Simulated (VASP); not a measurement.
# CsI: convergence, self-consistent run

CsI, molecule in box, 2 atoms in the cell. RevPBE; PAW potentials I, Cs_sv (PBE set). VASP 6.6.1.

Wanted: levels at the zone centre within 0.01 eV.

What the run is for: levels.

Levels at the zone centre: counted from the valence top at that point.

POSCAR:
```
CsI
1.0
    9.0000000000      0.0000000000      0.0000000000
    0.0000000000      9.0000000000      0.0000000000
    0.0000000000      0.0000000000     13.0000000000
I Cs
1 1
Direct
    0.5014444400      0.5023333300      0.3751080000
    0.5014444400      0.5023333300      0.6301227700
```

The series start from Plane-wave cutoff (eV): 290; Precision mode (PREC): Accurate; Electronic threshold (eV): 1e-6; Bands in all (NBANDS): 18; Aspherical gradient terms in the spheres (LASPH): yes; Projection operators (LREAL): Auto, ROPT -0.00025; Electronic algorithm: ALGO=Normal; Support grid and gradient cutoff: ADDGRID=False GGA_COMPAT=False; Delay and inner steps: defaults; Density mixing: defaults. Each series keeps the choices made before it, and each single choice may use up half of a tolerance.

## Plane-wave cutoff (eV)

| Plane-wave cutoff (eV) | Levels at the zone centre, largest deviation (eV) | SCF iterations |
|---|---|---|
| 220 | 0.000 | 24 |
| 250 | 0.000 | 23 |
| 290 | 0.001 | 24 |
| 330 | 0.000 | 23 |
| 400 | 0.000 | 24 |
| 500 | 0.000 | 24 |
| 550 (reference) | 0.000 | 24 |

Chosen: 220, the loosest value from which every tighter one stays within half of the tolerance.

## Precision mode (PREC)

| Precision mode (PREC) | Levels at the zone centre, largest deviation (eV) | SCF iterations | Time (s) |
|---|---|---|---|
| SingleN | 0.005 | 24 | 11 |
| Normal | 0.009 | 24 | 14 |
| Accurate (reference) | 0.000 | 24 | 32 |

Chosen: Accurate; the one before it in the list is off by more than half of the tolerance.

## Electronic threshold (eV)

| Electronic threshold (eV) | Levels at the zone centre, largest deviation (eV) | SCF iterations | Time (s) |
|---|---|---|---|
| 0.001 | 0.057 | 15 | 24 |
| 0.0001 | 0.014 | 18 | 32 |
| 1e-5 | 0.002 | 21 | 32 |
| 1e-6 | 0.000 | 24 | 32 |
| 1e-7 | 0.000 | 25 | 38 |
| 1e-8 (reference) | 0.000 | 27 | 39 |

Chosen: 1e-5.

## Bands in all (NBANDS)

| Bands in all (NBANDS) | Levels at the zone centre, largest deviation (eV) | SCF iterations |
|---|---|---|
| 9 | 0.001 | 21 |
| 10 | 0.001 | 20 |
| 12 | 0.000 | 21 |
| 14 | 0.000 | 21 |
| 18 | 0.001 | 21 |
| 28 (reference) | 0.000 | 21 |

Chosen: 9.

## Aspherical gradient terms in the spheres (LASPH)

| Aspherical gradient terms in the spheres (LASPH) | Levels at the zone centre, largest deviation (eV) | SCF iterations |
|---|---|---|
| yes | 0.000 | 21 |
| no | 0.001 | 22 |

Chosen: yes.

## Projection operators (LREAL)

| Projection operators (LREAL) | Levels at the zone centre, largest deviation (eV) | SCF iterations |
|---|---|---|
| Auto, ROPT -0.005 | 0.003 | 21 |
| Auto, ROPT -0.002 | 0.000 | 21 |
| Auto, ROPT -0.001 | 0.001 | 21 |
| Auto, ROPT -0.0005 | 0.001 | 21 |
| Auto, ROPT -0.00025 | 0.000 | 21 |
| Auto, ROPT -0.0001 | 0.000 | 21 |
| False (reference) | 0.000 | 21 |

Chosen: Auto, ROPT -0.005.

## Electronic algorithm

| Electronic algorithm | Levels at the zone centre, largest deviation (eV) | SCF iterations |
|---|---|---|
| ALGO=Normal | 0.000 | 21 |
| ALGO=Fast | 0.003 | 25 |
| ALGO=VeryFast (reports convergence, but is far off) | 1.461 | 28 |
| ALGO=All ISEARCH=1 | 0.001 | 17 |
| ALGO=All ISEARCH=0 | 0.001 | 17 |
| ALGO=Damped TIME=0.4 | 0.002 | 22 |
| ALGO=Damped TIME=0.1 | 0.001 | 39 |

Chosen: ALGO=Normal.

All of these runs have EDIFF = 1e-5, as chosen above, so part of the differences may be unfinished self-consistency or another electronic state.

## Support grid and gradient cutoff

| Support grid and gradient cutoff | Levels at the zone centre, largest deviation (eV) | SCF iterations |
|---|---|---|
| ADDGRID=False GGA_COMPAT=False | 0.000 | 21 |
| ADDGRID=True GGA_COMPAT=False | 0.000 | 22 |
| ADDGRID=False GGA_COMPAT=True | 0.001 | 21 |

Chosen: ADDGRID=False GGA_COMPAT=False.

## Delay and inner steps

| Delay and inner steps | Levels at the zone centre, largest deviation (eV) | SCF iterations |
|---|---|---|
| defaults | 0.000 | 21 |
| NELMDL=-2 | 0.000 | 22 |
| NELMDL=-8 | 0.000 | 24 |
| NELMDL=-12 | 0.000 | 28 |
| NRMM=2 | 0.000 | 21 |
| NRMM=6 | 0.000 | 21 |
| WEIMIN=0.001 | 0.000 | 21 |

Chosen: defaults.

## All choices together

| Input | Levels at the zone centre, largest deviation (eV) |
|---|---|
| the program's defaults (naive) | 0.034 |
| chosen settings | 0.002 |
| reference settings throughout | 0.000 |

The tolerance is met.

Values of the reference run: Levels at the zone centre: 0, 0, 2.393 eV from the valence top at Gamma.

## The input

INCAR:
```
GGA = RE
ISMEAR = 0
SIGMA = 0.03
LWAVE = False
LCHARG = False
ISIF = 0
PREC = Accurate
LASPH = True
LREAL = Auto
ALGO = Normal
EDIFF = 1E-5
NELM = 120
GGA_COMPAT = False
ENCUT = 220
EFERMI = MIDGAP
NBANDS = 9
ROPT = -0.005 -0.005
ADDGRID = False
```

KPOINTS:
```
k-points
0
Gamma
  1 1 1
```

Commands:
```
cat potpaw_PBE.64/I/POTCAR potpaw_PBE.64/Cs_sv/POTCAR > POTCAR
mpirun -np 1 vasp_gam > vasp.out
```

The chosen input took VASP 6.6.1 25 s on 1 core (Intel Xeon Platinum 8259CL @ 2.50GHz (Skylake/Cascade Lake)), a shared host.

## An input that fails: too few bands

VASP's message: The number of bands is not sufficient to hold all electrons. I am sorry, but this calculation does not make sense. If you want to calculate only selected states, you need to set either EFERMI or EREF. EREF specifies around which energy states are supposed to be calculated. I found NBANDS = 7, NELECT = ….

Changes against the starting input:
```
- NELM = 120
- NBANDS = 18
+ NELM = 90
+ NBANDS = 7
```
